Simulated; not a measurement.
Method: DFT PBE, scalar-relativistic, plane waves, PAW. Settings: cutoff 420 eV, Γ-centred meshes spaced at most about 0.3 Å⁻¹, and about 0.25 Å⁻¹ or finer for metals (2π included), Gaussian smearing. No spin polarisation.

These are static total energies at zero pressure.

Two forms of Sn₃PN were relaxed alike.

A.

```
Sn P N
1.0
     5.18069    0.00000    0.00000
     0.00000    5.18069    0.00000
     0.00000    0.00000    5.18069
Sn P N
3 1 1
Direct
  0.50000 0.00000 0.50000
  0.00000 0.50000 0.50000
  0.50000 0.50000 0.00000
  0.50000 0.50000 0.50000
  0.00000 0.00000 0.00000
```

B.

```
Sn P N
1.0
     4.79269    0.00000    0.00000
     0.00000    4.79269    0.00000
     0.00000    0.00000    4.79269
Sn P N
3 1 1
Cartesian
  2.3963 0.0000 0.0000
  0.0000 2.3963 0.0000
  0.0000 0.0000 2.3963
  2.3963 2.3963 2.3963
  0.0000 0.0000 0.0000
```

**Question.** Which placement of the atoms is lower in energy, and by how much?

**Answer.** B is lower, by 0.86 eV/atom. The two share one framework of sites and differ in which element sits where. A has the antiperovskite type, space group Pm-3m (No. 221), 27.8 Å³/atom and no gap on its mesh; B has the antiperovskite type, space group Pm-3m (No. 221), 22.0 Å³/atom and no gap. Counting N or P atoms around Sn (for each partner element, those within 1.25 times its shortest distance or 1.15 times the sum of covalent radii, where it is the nearest in units of that sum or under 1.3), A and B both have Sn 2. The denser one is the lower, and pressure would at first widen the difference. Even the lower one lies +0.61 eV/atom against the reference forms of the elements (uncorrected), so neither is stable at this level. In A, Sn has 2 P at 2.59 Å, 4 N at 3.66 Å and 8 Sn at 3.66 Å; around P lie 6 Sn at 2.59 Å; N has 12 Sn at 3.66 Å (long against covalent radii, as for large ions). In B, around Sn lie 2 N at 2.40 Å, 4 P at 3.39 Å and 8 Sn at 3.39 Å; P has 12 Sn at 3.39 Å; N has 6 Sn at 2.40 Å. Both come from invented guesses. The lowest form computed isn't among them: it has space group Amm2 (No. 38), 21.8 Å³/atom and lies 189 meV/atom below the best shown.

The zero gap of Pm-3m at 27.8 Å³/atom, Pm-3m at 22.0 Å³/atom may come from the functional, which often closes small gaps. N stands nearly free of neighbours here, and without spin polarisation the energy of such atoms comes out too high.
